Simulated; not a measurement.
# Two states of CoH$_{3}$Pd

```xyz
5
Lattice="3.2375 0.0000 0.0000 0.0441 -3.0991 0.0000 0.0000 0.0000 18.7785" Properties=species:S:1:pos:R:3 pbc="T T T"
Co    3.1646   -3.0298    8.5000
Pd    1.7189   -1.7927   10.1883
H     3.2315   -1.6695    8.5462
H     1.6632   -0.0423    8.5128
H     3.1781   -0.1736   10.2785
```

Method: r2SCAN, dipole correction along c with an applied field of 0.179 V/Å; PAW, plane waves to 500 eV, 6×6×1 (shifted by 0.5, 0.5, 0 steps) mesh, fermi-dirac occupations (width 0.1 eV), atoms fixed.

State A: Co1 up (collinear spin). State B: no moments (no spin polarisation).

**Question.** Which state is lower, and how do they differ?

**Answer.** State A is lower by 48.6 meV an atom at zero smearing; in free energy at this smearing B lies +46.9 meV an atom from A.

```tsv
state	free energy (meV/atom)	largest moment in a small sphere (μB)	net moment (μB/cell)	gap on mesh (eV)	pressure (GPa)	largest force (eV/Å)
A	0.0	0.91	1.12	metal	-0.6	3.95
B	46.9	0.00	0.00	0.12	-1.2	3.91
```

Origin: a slab in vacuum, so it need not be a known compound. Caveats: the exchange-correlation potential is rough where the density is thin; the k mesh is coarse if the cell is a metal; atoms or cell far from equilibrium; stress is the mean over slab and vacuum; the gap is not wide against the smearing.

Of two timed runs behind this (inputs of 5 atoms), the shorter needed 76 s of wall time and the longer 2.7 min, on one thread (processor not recorded). The program was a development build.
